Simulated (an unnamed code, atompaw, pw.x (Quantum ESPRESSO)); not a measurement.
zirconium: does the PAW (atompaw) potential hold in the solid?

atompaw 4.2.0.5 input, output lines left out:

```
Zr 40
GGA-PBE scalarrelativistic loggrid 1500 logderivrange -2 5 176
5 5 4 0 0 0
5 1 0
4 2 2
0 0 0
c
c
c
c
v
c
c
c
v
c
v
2
3.00 2.40 2.55 1.50
y
0.05
n
y
0.25
n
y
1.7
n
custom polynom vanderbiltortho sinc
3 0 ultrasoft
3.00
3.00
2.95
2.95
2.00
2.00
```

Crystal test: bcc Zr in pw.x 7.5, no spin, 13³ k-points, Fermi–Dirac smearing 0.01 Ry, cutoffs 40/400 Ry. The reference is all-electron LAPW (unnamed code) with the same functional, mesh and smearing; V0 and B0 come from Birch–Murnaghan fits to the pressures at five volumes. Errors are pseudo minus all-electron; Δ is the rms difference of the E(V) curves that follow from these fits, minima aligned, over ±6 % about the mean V0. Mesh and smearing are coarse, so the numbers serve the comparison and aren't converged zero-temperature values; the lattice is a test structure that the element need not adopt.

```tsv
V (Å³/atom)	P all-electron (GPa)	P pseudo (GPa)
21.920	4.41	-23.99
22.497	1.91	-22.74
23.074	-0.34	-21.60
23.651	-2.37	-20.52
24.228	-4.19	-19.51
```

All-electron: a0 = 3.582 Å (V0 = 22.98 Å³/atom), B0 = 86.4 GPa.

Pseudopotential: mean pressure error (GPa): -21.56. The pressure does not cross zero within the volumes sampled, so no fit is given. This is a poor potential for the solid. The pseudo pressure rises with volume over the whole range, a mechanical instability. Note: ghost states, extra bound levels that the all-electron valence spectrum of the same l lacks: s at -68.2 eV, p at -30.8 eV. A true bound ghost makes a file unfit for plane-wave use.

**Question.** At the middle volume, how do free energy and pressure move when the wave cutoff is lowered (ecutrho held at 400 Ry)?

**Answer.**

| cutoff (Ry) | shift of F (meV/atom) | shift of P (GPa) |
| --- | --- | --- |
| 18 | +154.0 | -3.19 |
| 24 | +16.3 | -0.86 |
| 32 | +0.4 | -0.00 |

The run at the middle volume (84 k-points, 11 iterations) took about 17 s on one core of a shared host (Intel(R) Xeon(R) Platinum 8259CL CPU @ 2.50GHz, 96 threads, 755 GiB, load 56).
